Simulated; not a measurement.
The calculation used DFT PBE, scalar-relativistic, plane waves, PAW, and for the lanthanide a 4f-in-core norm-conserving potential. All cells share a 690 eV cutoff and Γ-centred k meshes spaced at most about 0.3 Å⁻¹ (about 0.25 or finer for metals, 2π included). No spin polarisation.

These are static total energies at zero pressure.

Problem. Which of these relaxed structures of Tb4S is the lowest in energy?
A.

```cif
data_structure
_symmetry_space_group_name_H-M 'I4/mmm'
_symmetry_Int_Tables_number 139
_cell_length_a 7.1683
_cell_length_b 7.1683
_cell_length_c 6.6160
_cell_angle_alpha 90.000
_cell_angle_beta 90.000
_cell_angle_gamma 90.000
_cell_volume 339.96
loop_
_atom_site_label
_atom_site_type_symbol
_atom_site_symmetry_multiplicity
_atom_site_Wyckoff_symbol
_atom_site_fract_x
_atom_site_fract_y
_atom_site_fract_z
_atom_site_occupancy
Tb1 Tb 8 h 0.25488 0.25488 0.50000 1
S1 S 2 b 0.00000 0.00000 0.50000 1
```

B.

```cif
data_structure
_symmetry_space_group_name_H-M 'Im-3m'
_symmetry_Int_Tables_number 229
_cell_length_a 6.5999
_cell_length_b 6.5999
_cell_length_c 6.5999
_cell_angle_alpha 90.000
_cell_angle_beta 90.000
_cell_angle_gamma 90.000
_cell_volume 287.48
loop_
_atom_site_label
_atom_site_type_symbol
_atom_site_symmetry_multiplicity
_atom_site_Wyckoff_symbol
_atom_site_fract_x
_atom_site_fract_y
_atom_site_fract_z
_atom_site_occupancy
Tb1 Tb 8 c 0.25000 0.25000 0.75000 1
S1 S 2 a 0.00000 0.00000 0.00000 1
```

C.

```cif
data_structure
_symmetry_space_group_name_H-M 'Pm-3m'
_symmetry_Int_Tables_number 221
_cell_length_a 5.3145
_cell_length_b 5.3145
_cell_length_c 5.3145
_cell_angle_alpha 90.000
_cell_angle_beta 90.000
_cell_angle_gamma 90.000
_cell_volume 150.10
loop_
_atom_site_label
_atom_site_type_symbol
_atom_site_symmetry_multiplicity
_atom_site_Wyckoff_symbol
_atom_site_fract_x
_atom_site_fract_y
_atom_site_fract_z
_atom_site_occupancy
Tb1 Tb 3 d 0.50000 0.00000 0.00000 1
Tb2 Tb 1 b 0.50000 0.50000 0.50000 1
S1 S 1 a 0.00000 0.00000 0.00000 1
```

Solution. C. The next of these, B, lies 0.41 eV/atom higher. Forms: C Pm-3m; B Im-3m; A I4/mmm. Counting Tb atoms around S (those within 1.25 times the shortest such distance or 1.15 times the sum of covalent radii, 1.27 where that leaves under three): C has S 6; B has S 8; A has S 4. All come from invented guesses.

Cells relaxed within their symmetry can be saddle points. Some structure types and database cells were kept out of the candidates from the start, so a known form may be missing.

The lanthanide is trivalent by construction, without f bands, f moments or other valences.
